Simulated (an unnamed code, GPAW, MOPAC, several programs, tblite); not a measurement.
Many methods on one cell: SnClI (Janus 1T monolayer)

SnClI as a Janus 1T monolayer, relaxed with r2SCAN in the unnamed code, was computed with several methods. The sheet's in-plane cell has a = 4.401 Å, b = 4.401 Å (γ = 120.0°), and its outermost atoms lie 3.29 Å apart along the normal. Sn is surrounded by 3 Cl at 2.88 Å and 3 I at 3.19 Å; Cl is surrounded by 3 Sn at 2.88 Å; I is surrounded by 3 Sn at 3.19 Å. The calculation is spin-unpolarised, and the structure need not be a phase that has been made.

```xyz
3
Lattice="4.4007 0.0000 0.0000 -2.2003 3.8111 0.0000 0.0000 0.0000 29.9974" Properties=species:S:1:pos:R:3 pbc="T T F"
Sn    0.0000    0.0000    9.1892
Cl    0.0000    2.5407   10.5507
I     2.2003    1.2704    7.2602
```
The sheet repeats along a and b alone.

Gaps and times are for a single point on this cell. Times are rough, from shared hosts (Arm Neoverse V1), and each method has its own mesh and cell size. PM6 (MOPAC), PM7 (MOPAC), GFN1-xTB (tblite), GFN2-xTB (tblite) treat a cluster of cells at its zone centre, which samples few k points: where these miss a band edge, the gap comes out too large for that reason alone. Gaps from k meshes are read at a limited set of points (mesh, symmetry points, PBE's band edges), so each method's own least gap may be somewhat smaller. xTB and the PM methods were fitted mostly to molecules, and can miss a solid's gap by electronvolts. Minimal bases can be far off for gaps. GLLB-SC's gap includes the derivative discontinuity. d marks a direct gap, i an indirect one (no mark: not told apart), a dash a value that wasn't computed or didn't pass its checks.

```csv
method,kind,gap (eV),atoms computed,processor time
GFN1-xTB (tblite),tight binding,4.55,27,
PM7 (MOPAC),semi-empirical,7.58,27,
GFN2-xTB (tblite),tight binding,5.39,27,
PM6 (MOPAC),semi-empirical,5.98,27,
PBE/single zeta (GPAW),small basis,2.23 i,3,
light PBE (260 eV and a coarse mesh),light plane-wave,2.40 i,3,6.1 s
PBE,semilocal,2.39 i,3,13 s
r2SCAN,semilocal,2.71 i,3,39 s
GLLB-SC (GPAW),model potential,4.01,3,
```

Against r2SCAN (2.71 eV) and with closed or daggered gaps left aside, the nearest gap at the points sampled is that of light PBE (260 eV and a coarse mesh) (-0.31 eV) and the farthest that of PM7 (MOPAC) (+4.87 eV). r2SCAN is only a yardstick of convenience: semilocal gaps usually lie below measured ones, which GLLB-SC and hybrids aim to mend.

No spin-orbit coupling is included; it can move band edges with weight on the heavy atoms by tenths of an eV.
